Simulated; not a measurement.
A single-point run of the program (plane waves, PAW) on wurtzite CdTe, with the lines that name the functional removed. The cell was relaxed with r2SCAN and then strained (epitaxial +3.0 % in the xy plane, free normal strain -2.34 %), with the atoms relaxed again with r2SCAN; k points keep the names of the unstrained zone.

```yaml
crystal:
  lattice:
    - [4.77313, 0.00000, 0.00000]
    - [-2.38657, 4.13365, 0.00000]
    - [0.00000, 0.00000, 7.41843]
  atoms:
    - { symbol: Cd, position: [0.33333, 0.66667, 0.99505] }
    - { symbol: Cd, position: [0.66667, 0.33333, 0.49505] }
    - { symbol: Te, position: [0.33333, 0.66667, 0.37995] }
    - { symbol: Te, position: [0.66667, 0.33333, 0.87995] }
```

```
scf.n_extra_bands = 5 over 36 filled bands (N_el = 72.0): the run solves 41 bands
Pseudopotential: Cd, paw, valence charge 20, recommended cutoff 420 eV
Pseudopotential: Te, paw, valence charge 16, recommended cutoff 420 eV
Crystal: 4 atoms, lattice volume = 146.369 Å³
Basis set: ecut = 420 eV, 2827 PW (Γ)
Symmetry: 12 space group operations
Space group: P63mc (ITA 186)
k-points: 14 of 72
preconditioner: auto → none  [insulator: Δε(μ)=1.296 eV  ℏωp=18.4 eV]
hybrid outer 1: dexx = +2.022e-2 eV, tail = 1.51e-4 eV
hybrid outer 2: dexx = +9.198e-7 eV, tail = 5.40e-8 eV, Δε = 2.81e-3 eV, ΔF = 1.01e-3 eV/Å
hybrid SCF converged: 2 outer / 12 inner (+4 warm-up)
Free energy (F): -30487.213168 eV
Fermi energy:    6.084422 eV
--- Per-component energies (eV) ---
  E_band       = -1817.500651
  E_kinetic    = 1369.962565
  E_local      = -11187.562472
  E_nonlocal   = -554.301838
  E_hartree    = 5619.503737
  E_xc         = -481.038743
  E_vxc        = -516.679454
  E_exx        = -266.710038
  E_paw        = -17364.400241
  E_vpaw       = -1634.507707
  E_ewald      = -7621.100369
  E_core_change = -1.565429
--- Forces (eV/Å), atoms counted from 1 ---
  atom   1  Cd      0.00000      0.00000      0.01316
  atom   2  Cd      0.00000      0.00000      0.01316
  atom   3  Te      0.00000      0.00000    -0.01321
  atom   4  Te      0.00000      0.00000    -0.01321
--- Stress (GPa, compression-positive) ---
       -1.942135       0.000000       0.000000
        0.000000      -1.942135       0.000000
        0.000000       0.000000       0.110099
  P = ⅓ Tr σ = -1.2581 GPa (-12.581 kbar)
--- Band table (eV; the first three rows and the last of 14) ---
  k-point 0: bands = […, 1.7830, 5.1085, 5.1085, 5.9466, 5.9466, 6.0844, 7.4447, 7.9949, 11.2663, 11.2663, …]
  k-point 1: bands = […, 3.4917, 3.4917, 5.5015, 5.5015, 5.5015, 5.5015, 8.5585, 8.5585, 11.7034, 11.7034, …]
  k-point 2: bands = […, 1.8971, 4.1407, 4.6296, 4.8117, 5.7659, 5.8463, 8.6088, 8.9110, 10.9491, 11.6601, …]
  k-point 13: bands = […, 1.7755, 1.7755, 3.6632, 3.6632, 5.0961, 5.0961, 9.8908, 9.8908, 12.0822, 12.0822, …]
```

Levels at the listed points, from bands.tsv (eV from the Fermi energy, bands near the gap, counted from 0):
```tsv
# k_distance	band_31	band_32	band_33	band_34	band_35	band_36	band_37	band_38	band_39
# fermi_ev = 6.084422
# [0, 0, 0] at k_distance = 0.000000
# [0.5, 0, 0] at k_distance = 0.760004
# [0.3333333333, 0.3333333333, 0] at k_distance = 1.198792
# [0, 0, 0.5] at k_distance = 2.173205
# [0.5, 0, 0.5] at k_distance = 2.933209
# [0.3333333333, 0.3333333333, 0.5] at k_distance = 3.371998
# levels_relative_to = fermi_ev
0.000	-0.976	-0.976	-0.138	-0.138	0.000	1.360	1.910	5.182	5.182
0.760	-3.724	-2.611	-1.963	-1.334	-0.839	2.941	3.422	4.996	6.022
1.199	-3.938	-2.994	-1.888	-1.888	-1.687	4.309	4.823	4.823	6.985
2.173	-2.593	-0.583	-0.583	-0.583	-0.583	2.474	2.474	5.619	5.619
2.933	-4.358	-1.457	-1.457	-1.238	-1.238	3.039	3.039	4.574	4.574
3.372	-4.309	-2.421	-2.421	-0.988	-0.988	3.806	3.806	5.998	5.998
```
In order the rows are Γ, M, K, A, L, H.

Question: Which functional gave these numbers?
A. r2SCANh
B. PBE0
C. HSE06
D. LDA

Answer: C. HSE06. The exchange loop and the term E_exx show exact exchange. The HSE06 gap is direct at Γ: 1.36 eV. Among hybrids the size of the gap and of E_exx follows the share and range of exact exchange. The stress of a hybrid is loosely converged here. The log narrows the family; the member has to be judged from the numbers.

It took 36 s on 1 × NVIDIA H100 80GB HBM3 with 2 threads of AMD EPYC 7R13 Processor (Zen 3), with other jobs on the host, load about 0.6 per core; peak host memory 3 GiB.

Spin-unpolarised throughout. Whether this structure exists isn't addressed.

No spin-orbit coupling is included; it can move band edges with weight on the heavy atoms by tenths of an eV.

The meshes of the hybrids are coarse, so their gaps aren't converged to the digits shown.
